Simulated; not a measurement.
**WN2 from its elements: all-electron against pseudopotential results**

```yaml
crystal:
  lattice:
    - [1.50895, 0.87119, 5.73575]
    - [-1.50895, 0.87119, 5.73575]
    - [0.00000, -1.74239, 5.73575]
  atoms:
    - { symbol: W, position: [0.00000, 0.00000, 0.00000] }
    - { symbol: N, position: [0.27291, 0.27291, 0.27291] }
    - { symbol: N, position: [0.72709, 0.72709, 0.72709] }
```

The cell comes from a relaxation on PAW files under the same functional, begun from a database entry that needn't be the ground state.

Level of theory: DFT with PBE, scalar-relativistic, in the program; a Γ-centred 14×14×14 k mesh, Fermi–Dirac smearing of 0.05 eV, no spin polarisation. LAPW: all electrons, basis error target 0.5 meV/atom; PAW: frozen-core files, cutoff 420 eV.

The elements are taken as N N2 gas, W bcc, each relaxed on PAW files under the same functional and computed by the same method as the compound; zero-point and thermal terms are left out.

Spin–orbit coupling is left out, which matters for the heavy atoms. The relaxed volume lies +14 % from the database entry's, so this cell isn't the real material's; missing dispersion or a faulty entry can cause that.

Task: What is the formation energy by LAPW, and how far do the other methods lie from it?

Result: 0.139 eV/atom; PAW -3.8 meV/atom. The compound is unstable against these elements; other compounds of the system weren't compared.

Task: Give the LAPW value for one formula unit in kJ/mol.

Result: 0.139 eV/atom × 3 atoms × 96.485 kJ/(mol·eV) = 40.2 kJ/mol, at zero temperature and without zero-point motion.

Task: How does the cell move when LAPW relaxes it further?

Result: The volume goes from 15.080 to 15.251 Å³/atom (+1.13 %).

Cost: 3 timed runs behind this (inputs of 3 atoms) took 5.8 s to 11 min of wall time each, on 2 threads of AMD EPYC 7R43 (Zen 3). Launch command: `dft run input.yaml --threads 2 --pin off --max-ram 6144MiB --backend cpu --events-out ev --progress --plain --runs-dir out`. The hosts were shared, so the times are rough. The program was a development build.
